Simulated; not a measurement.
Method: DFT PBE, scalar-relativistic, plane waves, PAW. The screen uses 420 eV, coarse Γ-centred meshes (up to 0.6 Å⁻¹ on the start cell), Gaussian smearing of 0.2 eV, tolerances of 0.08 eV/Å and 0.8 GPa and 16 steps at most, with the symmetry of each start kept. No spin polarisation. Energies are free energies per atom, good to about 0.1 eV/atom between metallic cells, end volumes are rough, and groups of ends are read at 0.1 Å.

Two trial cells of MgZnS, not yet relaxed:

A.

Space group P4/nmm:1 (No. 129). a = 4.000 Å, b = 4.000 Å, c = 7.539 Å, α = 90.00°, β = 90.00°, γ = 90.00°
```tsv
atom	site	symmetry	x	y	z
Mg	2c	4mm	0.5000	0.0000	0.6580
Zn	2a	-4m2	0.0000	0.0000	0.0000
S	2c	4mm	0.5000	0.0000	0.2570
```

B.

Space group P4/nmm:1 (No. 129). a = 3.700 Å, b = 3.700 Å, c = 7.670 Å, α = 90.00°, β = 90.00°, γ = 90.00°
| atom | site | symmetry | x | y | z |
| --- | --- | --- | --- | --- | --- |
| Mg | 2c | 4mm | 0.0000 | 0.5000 | 0.6800 |
| Zn | 2a | -4m2 | 0.5000 | 0.5000 | 0.0000 |
| S | 2c | 4mm | 0.0000 | 0.5000 | 0.3400 |

Task: Which is lower as given, and which after relaxing?

Result: As given, B is lower by 0.43 eV/atom. Relaxed, both fall into the same structure. A goes from P4/nmm at 20.1 Å³/atom to P4/nmm at 18.7 Å³/atom and gains 0.48 eV/atom. B goes from P4/nmm at 17.5 Å³/atom to P4/nmm at 19.0 Å³/atom and gains 0.05 eV/atom. The closest pair in A goes from Zn–S at 2.78 Å to Mg–S and Zn–Zn at 2.58 Å. The closest pair in B goes from Mg–S at 2.61 Å to Zn–Zn at 2.58 Å. At the end, in A: around Mg lie 5 S at 2.58 Å, 4 Zn at 3.49 Å and 8 Mg at 3.57–3.65 Å; around Zn lie 4 Zn at 2.58 Å; around S lie 5 Mg at 2.58 Å.

Of two of the runs behind this (PBE cell relaxation; inputs of 6 atoms), the shorter took 11 s of wall time and the longer 14 s, on one thread of Intel Xeon 6975P-C (Granite Rapids). Launch command: `dft run input.yaml --threads 1 --pin off --max-ram 2560MiB --backend cpu --events-out ev --progress --plain --runs-dir out`. The hosts were shared, and the program was a development build.
